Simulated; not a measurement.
**A free layer of EuClF**

One table from this session's results is given with a row withheld; the runs are named, their logs left out.

Method: DFT PBE+U+D3(BJ), scalar-relativistic, plane waves, PAW.

3 further runs of the same task are left out: 3 set aside as unsound or not needed.

### Starting point

It takes space group P3m1 (No. 156, trigonal). Conventional cell: a = 4.065 Å, b = 4.065 Å, c = 32.000 Å, α = 90.00°, β = 90.00°, γ = 120.00°. Around Eu (site symmetry 3m) lie 3 F at 2.51 Å and 3 Cl at 2.85 Å. Around F (site symmetry 3m) lie 3 Eu at 2.51 Å. Cl (site symmetry 3m) is surrounded by 3 Eu at 2.85 Å.

As a file:

```xyz
3
Lattice="4.0646 0.0000 0.0000 -2.0323 3.5200 0.0000 0.0000 0.0000 32.0000" Properties=species:S:1:pos:R:3 pbc="T T T"
Eu    0.0000    0.0000   16.2398
F     0.0000    2.3467   17.1351
Cl    2.0323    1.1733   14.6251
```

The sheet was relaxed beforehand at this level: -10660.5646 eV a cell, gap on the mesh 2.96 eV, ionisation potential 4.43 eV (top face), 6.67 eV (bottom face), electron affinity 1.48 eV (top face), 3.72 eV (bottom face).

The first run:

File input.yaml:

```yaml
crystal:
  lattice:
    - [4.1458831479, 0.0, 0.0]
    - [-2.072941574, 3.5904401272, 0.0]
    - [0.0, 0.0, 32.0]
  atoms:
    - { symbol: Eu, position: [0.0, 0.0, 0.5074928607], spin: 7.43 }
    - { symbol: F, position: [0.3333333333, 0.6666666667, 0.5354718398] }
    - { symbol: Cl, position: [0.6666666667, 0.3333333333, 0.4570352995] }
  periodic: [true, true, false]
basis:
  ecutwfc: 420
kpoints:
  mp_grid: { grid: [6, 6, 1] }
  band_path:
    path:
      - [0, 0, 0]
      - [0.5, 0, 0]
      - [0.3333333333333, 0.3333333333333, 0]
      - [0, 0, 0]
    npoints: 8
hamiltonian:
  xc: pbe
  dispersion: d3bj
  hubbard: { sites: [{ species: Eu, l: f, u_eff: 6.0 }] }
scf:
  occupations: { method: gaussian, width: 0.02 }
  lower_state_search: "off"
output:
  forces: true
  stress: true
  eigenvalues: true
  populations: true
  write_density: true
  write_potential: true
  elf: true
  volumetric_format: npy
magnetization:
  spin_polarized: true
relax:
  adjacent_minimum: "off"
  f_tol: 0.01
  max_steps: 40
```

Run with:

```console
> dft run input.yaml --threads 4 --pin off --max-ram 10240MiB --backend cpu --events-out ev --progress --plain --runs-dir out
```

Among the steps run: +2 % Biaxial strain; Biaxial strain: -2 %; +4 % Biaxial strain; Biaxial strain: -4 %; Biaxial strain: +7 %.

One of the session's tables, all rows but one given; the rest of the session is left out.

It belongs to the step «The sheet under biaxial strain». 

| strain (%) | energy (meV/cell) | thickness (Å) |
| --- | --- | --- |
| -4 | 61.1 | 2.677 |
| -2 | 14.9 | 2.593 |
| 0 | 0.0 | 2.510 |
| +2 | 13.8 | 2.431 |
| +4 | ? | ? |
| +7 | 153.6 | 2.235 |

**Question.** Estimate the row for strain (%) = +4.

Worked estimate for «energy (meV/cell)». A straight line through the neighbours (2, 13.8) and (7, 153.6) gives 13.8 + (153.6 − 13.8) × (4 − 2) / (7 − 2) = 69.7; a parabola fitted to 3 rows on both sides gives 51.7.

As computed: energy (meV/cell): 53.0; thickness (Å): 2.352. In «energy (meV/cell)» the line misses by +16.7 and the parabola by -1.3.

Caveats from the session: The magnetic state reached may not be the lowest one. Warnings in the runs' records: stress scf threshold loose, xc potential rough in thin density.

Wall-clock times with 3 atoms in the input, where recorded: PBE+U+D3(BJ) cell relaxation, 18 s; PBE+U+D3(BJ) relaxation (5 runs), 32 to 48 s each; PBE+U+D3(BJ) single point, 39 s. They ran on 4 threads of Intel Xeon Platinum 8375C (Ice Lake). Each time covers all that its run computed. The hosts were shared with other jobs. The program was a development build.
